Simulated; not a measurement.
**Energy ranking of HoRhS3 structures**

The calculation used DFT PBE, scalar-relativistic, plane waves, PAW, and for the lanthanide a 4f-in-core norm-conserving potential. Settings: cutoff 690 eV, Γ-centred meshes spaced at most about 0.3 Å⁻¹, and about 0.25 Å⁻¹ or finer for metals (2π included), Gaussian smearing. Spin is collinear in cells that carry moments; the others ran without spin or lost their moments.

The zero of energy is the elements' standard structures at the same level; no fitted shifts are applied.

Temperature and zero-point effects are left out. The comparison covers the computed candidates alone. Weakly bound directions are ill-defined at this level, which has no dispersion term (P4mm at 23.9 Å³/atom), and this can change margins and order among such cells. The reference form of S is held partly by dispersion forces, which this level lacks. Another magnetic order may lie lower.

Invented guesses were relaxed alike, and ends that match in structure, energy and magnetic state were merged. ΔE counts from the first row. Coordination counts S atoms around Ho and Rh (those within 1.25 times the shortest such distance or 1.15 times the sum of covalent radii, 1.27 where that leaves under three). The ends were matched against large subsets of the Crystallography Open Database and the Materials Project, so a missing match doesn't prove that a structure is unreported.

| # | reached from | type and space group | atoms | Å³/atom | coordination | ΔE (meV/atom) | gap on mesh (eV) | moments | in databases |
| --- | --- | --- | --- | --- | --- | --- | --- | --- | --- |
| 1 | ScFeO3 type (P6_3/mmc) | P6_3/mmc (No. 194) | 10 | 21.5 | Ho 6, Rh 5 | 0 | 0.00 | parallel, 0.4 μB | no match |
| 2 | LaSiPt3 type (P4mm) | P4mm (No. 99) | 5 | 20.7 | Ho 8, Rh 5 | 143 | 0.00 | none | no match |
| 3 | random cell | P4mm (No. 99) | 5 | 23.9 | Ho 4, Rh 5 | 191 | 0.00 | none | no match |

The lowest: Space group P6_3/mmc (No. 194), hexagonal, a = 4.021 Å, c = 15.378 Å. Around Ho lie 6 S at 2.72 Å; Rh has 5 S at 2.32–2.42 Å; S on a site of symmetry 3m has 1 Rh at 2.42 Å and 3 Ho at 2.72 Å; around S on a site of symmetry -6m2 lie 3 Rh at 2.32 Å. Its energy over the elements is −1.05 eV/atom. It lies below the elements, which doesn't yet make it stable against other compounds or structures. An observed structure of this formula, if there is one, may be missing.

```
CELL_PARAMETERS angstrom
4.02107 0.00000 0.00000
-2.01053 3.48235 0.00000
0.00000 0.00000 15.37756
ATOMIC_POSITIONS crystal
Ho 0.00000 0.00000 0.50000
Ho 0.00000 0.00000 0.00000
Rh 0.66667 0.33333 0.25000
Rh 0.33333 0.66667 0.75000
S 0.66667 0.33333 0.09252
S 0.66667 0.33333 0.40748
S 0.33333 0.66667 0.90748
S 0.33333 0.66667 0.59252
S 0.00000 0.00000 0.75000
S 0.00000 0.00000 0.25000
```

The second: Space group P4mm (No. 99), tetragonal, a = 4.021 Å, c = 6.415 Å. Ho has 4 S at 2.79 Å and 4 S at 2.98 Å; around Rh lie 4 S at 2.30 Å and 1 S at 2.49 Å; around S on a site of symmetry 2mm lie 2 Rh at 2.30 Å, 2 Ho at 2.79 Å and 4 S at 2.84 Å; S on a site of symmetry 4mm has 1 Rh at 2.49 Å and 4 Ho at 2.98 Å. Counting S atoms around Ho and Rh, the first has Ho 6, Rh 5 and the second has Ho 8, Rh 5. Cells relaxed within their symmetry can be saddle points.

```
Ho Rh S
1.0
     4.02121    0.00000    0.00000
     0.00000    4.02121    0.00000
     0.00000    0.00000    6.41547
Ho Rh S
1 1 3
Cartesian
  2.0106 2.0106 3.2692
  0.0000 0.0000 0.2267
  2.0106 0.0000 1.3342
  0.0000 2.0106 1.3342
  0.0000 0.0000 4.1530
```

Some candidate types were left out of the draw beforehand, so a known form may be missing.

The lanthanide is trivalent by construction, without f bands, f moments or other valences. The reference runs of the other elements, and any phases without the lanthanide, used 420 eV, which shifts energies against them by under 10 meV/atom. The lanthanide's reference is the lowest of its hcp, dhcp and fcc cells.
